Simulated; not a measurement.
# Eigenvalues along a path: TiO$_{2}$ (rutile type)

```xyz
6
Lattice="4.4848 0.0000 0.0000 0.0000 4.4848 0.0000 0.0000 0.0000 2.9168" Properties=species:S:1:pos:R:3 pbc="T T T"
Ti    0.0000    0.0000    0.0000
Ti    2.2424    2.2424    1.4584
O     1.3583    1.3583    0.0000
O     3.1265    3.1265    0.0000
O     3.6007    0.8841    1.4584
O     0.8841    3.6007    1.4584
```

The cell comes from a relaxation on PAW files under the same functional, begun from a prototype that needn't be the stable phase.

All numbers are r²SCAN results (scalar-relativistic) from the program, with a Γ-centred 8×8×11 k mesh, Fermi–Dirac smearing of 0.05 eV, no spin polarisation. Methods: LAPW: all electrons, basis error target 1 meV/atom.

This run: volume at 0.94 of the series' base cell.

The structure type is held throughout; the real material can change phase at far lower pressure.

Path points, in fractions of the reciprocal vectors: Γ (0.000, 0.000, 0.000), X (0.000, 0.500, 0.000), M (0.500, 0.500, 0.000), Z (0.000, 0.000, 0.500), R (0.000, 0.500, 0.500), A (0.500, 0.500, 0.500). Levels in eV from the valence-band top; bands 21 to 42, counted from the lowest band of the run. The gap is 2.30 eV, the pressure 16.43 GPa.

```
# k(1/Å) point b21 b22 b23 b24 b25 b26 b27 b28 b29 b30 b31 b32 b33 b34 b35 b36 b37 b38 b39 b40 b41 b42
0.000 Γ -19.59 -18.35 -17.43 -17.43 -6.19 -5.88 -5.50 -4.22 -4.22 -2.75 -2.75 -2.24 -0.81 -0.52 -0.52 0.00 2.30 2.64 2.85 2.99 2.99 5.23
0.175 - -19.52 -18.34 -17.50 -17.46 -6.07 -5.80 -5.38 -4.21 -4.20 -2.88 -2.78 -2.24 -0.93 -0.83 -0.68 -0.07 2.40 2.77 2.98 3.07 3.10 5.21
0.350 - -19.34 -18.33 -17.68 -17.54 -5.78 -5.58 -5.01 -4.19 -4.17 -3.17 -2.91 -2.20 -1.57 -1.22 -0.94 -0.27 2.63 3.00 3.26 3.30 3.35 4.95
0.525 - -19.06 -18.44 -17.80 -17.66 -5.45 -5.32 -4.37 -4.16 -4.14 -3.45 -3.19 -2.50 -2.09 -1.57 -1.01 -0.56 2.88 3.11 3.49 3.57 3.71 4.58
0.700 X -18.73 -18.73 -17.77 -17.77 -5.25 -5.25 -4.14 -4.14 -3.61 -3.61 -3.34 -3.34 -1.88 -1.88 -0.85 -0.85 3.06 3.06 3.63 3.63 4.15 4.15
0.876 - -18.75 -18.75 -17.74 -17.74 -5.39 -5.39 -4.17 -4.17 -3.73 -3.73 -2.94 -2.94 -1.82 -1.82 -0.97 -0.97 2.97 2.97 3.54 3.54 4.20 4.20
1.051 - -18.80 -18.80 -17.67 -17.67 -5.68 -5.68 -4.23 -4.23 -3.63 -3.63 -2.41 -2.41 -1.68 -1.68 -1.24 -1.24 2.75 2.75 3.32 3.32 4.31 4.31
1.226 - -18.85 -18.85 -17.60 -17.60 -5.93 -5.93 -4.28 -4.28 -3.34 -3.34 -2.26 -2.26 -1.54 -1.54 -1.29 -1.29 2.48 2.48 3.11 3.11 4.41 4.41
1.401 M -18.87 -18.87 -17.58 -17.58 -6.02 -6.02 -4.30 -4.30 -3.13 -3.13 -2.42 -2.42 -1.48 -1.48 -1.18 -1.18 2.35 2.35 3.02 3.02 4.45 4.45
1.649 - -18.95 -18.72 -17.69 -17.55 -6.02 -5.67 -4.29 -4.23 -3.81 -3.06 -2.51 -1.84 -1.81 -1.72 -1.45 -0.95 2.36 2.75 3.02 3.32 4.22 4.54
1.896 - -19.19 -18.41 -17.81 -17.50 -6.03 -5.16 -4.67 -4.26 -4.14 -3.37 -2.64 -2.08 -1.96 -1.30 -1.20 -0.49 2.39 3.00 3.10 3.64 3.68 4.80
2.144 - -19.47 -18.33 -17.59 -17.45 -6.06 -5.62 -5.28 -4.23 -4.17 -3.05 -2.73 -2.23 -1.13 -1.01 -0.72 -0.13 2.38 2.91 2.99 3.10 3.31 5.14
2.392 Γ -19.59 -18.35 -17.43 -17.43 -6.19 -5.88 -5.50 -4.22 -4.22 -2.75 -2.75 -2.24 -0.81 -0.52 -0.52 0.00 2.30 2.64 2.85 2.99 2.99 5.23
2.661 - -19.41 -18.24 -17.52 -17.52 -5.95 -5.70 -5.30 -4.38 -4.38 -2.71 -2.43 -2.43 -1.45 -0.85 -0.85 -0.12 2.70 2.77 2.79 3.20 3.20 5.17
2.930 - -18.94 -18.01 -17.74 -17.74 -5.35 -5.27 -4.74 -4.48 -4.48 -3.63 -2.63 -1.93 -1.93 -1.61 -1.61 -0.63 2.74 3.05 3.36 3.67 3.67 4.78
3.199 - -18.39 -17.97 -17.97 -17.86 -4.93 -4.90 -4.30 -4.30 -4.11 -3.86 -3.52 -2.47 -2.47 -1.62 -1.62 -1.58 3.03 3.36 3.82 4.11 4.11 4.21
3.469 Z -18.06 -18.06 -17.98 -17.98 -4.94 -4.94 -4.07 -4.07 -3.86 -3.86 -2.95 -2.95 -2.74 -2.74 -1.53 -1.53 3.57 3.57 3.74 3.74 4.28 4.28
3.644 - -18.20 -18.20 -17.83 -17.83 -4.99 -4.99 -4.36 -4.36 -3.63 -3.63 -2.91 -2.91 -2.53 -2.53 -1.60 -1.60 3.38 3.38 3.75 3.75 4.35 4.35
3.819 - -18.34 -18.34 -17.67 -17.67 -5.21 -5.21 -4.47 -4.47 -3.53 -3.53 -2.82 -2.82 -2.03 -2.03 -1.76 -1.76 2.97 2.97 3.76 3.76 4.47 4.47
3.994 - -18.44 -18.44 -17.56 -17.56 -5.44 -5.44 -4.44 -4.44 -3.52 -3.52 -2.68 -2.68 -2.06 -2.06 -1.44 -1.44 2.56 2.56 3.77 3.77 4.54 4.54
4.169 R -18.47 -18.47 -17.53 -17.53 -5.53 -5.53 -4.41 -4.41 -3.52 -3.52 -2.57 -2.57 -2.21 -2.21 -1.21 -1.21 2.37 2.37 3.77 3.77 4.57 4.57
4.344 - -18.44 -18.44 -17.56 -17.56 -5.51 -5.51 -4.43 -4.43 -3.62 -3.62 -2.69 -2.69 -2.00 -2.00 -1.15 -1.15 2.45 2.45 3.77 3.77 4.49 4.49
4.519 - -18.36 -18.36 -17.65 -17.65 -5.44 -5.44 -4.55 -4.55 -3.79 -3.79 -2.81 -2.81 -1.73 -1.73 -0.98 -0.98 2.66 2.66 3.78 3.78 4.27 4.27
4.695 - -18.24 -18.24 -17.77 -17.77 -5.31 -5.31 -4.76 -4.76 -3.87 -3.87 -2.88 -2.88 -1.56 -1.56 -0.79 -0.79 2.95 2.95 3.79 3.79 3.96 3.96
4.870 A -18.17 -18.17 -17.84 -17.84 -5.21 -5.21 -4.91 -4.91 -3.88 -3.88 -2.91 -2.91 -1.51 -1.51 -0.71 -0.71 3.14 3.14 3.77 3.77 3.80 3.80
5.117 - -18.36 -18.15 -17.86 -17.64 -5.48 -5.12 -4.82 -4.65 -4.10 -3.58 -2.92 -2.82 -1.70 -1.52 -0.96 -0.84 2.68 3.20 3.71 3.79 3.81 4.29
5.365 - -18.48 -18.11 -17.91 -17.52 -5.51 -4.85 -4.61 -4.54 -4.41 -2.94 -2.86 -2.75 -2.15 -1.64 -1.54 -1.38 2.60 3.35 3.74 3.77 3.84 4.68
5.613 - -18.34 -18.07 -17.96 -17.68 -5.19 -4.83 -4.46 -4.41 -4.09 -3.03 -2.95 -2.84 -2.57 -2.23 -1.78 -1.53 3.10 3.51 3.75 3.75 4.09 4.58
5.860 Z -18.06 -18.06 -17.98 -17.98 -4.94 -4.94 -4.07 -4.07 -3.86 -3.86 -2.95 -2.95 -2.74 -2.74 -1.53 -1.53 3.57 3.57 3.74 3.74 4.28 4.28
```

The run behind this (6 atoms in its input) took 88 s of wall time on 2 threads of AMD EPYC 7R43 (Zen 3), with a peak memory of 1.1 GiB. Command: `dft run input.yaml --threads 2 --pin off --max-ram 5120MiB --backend cpu --events-out ev --progress --plain --runs-dir out`. The host was shared, so the time is rough. The program was a development build.
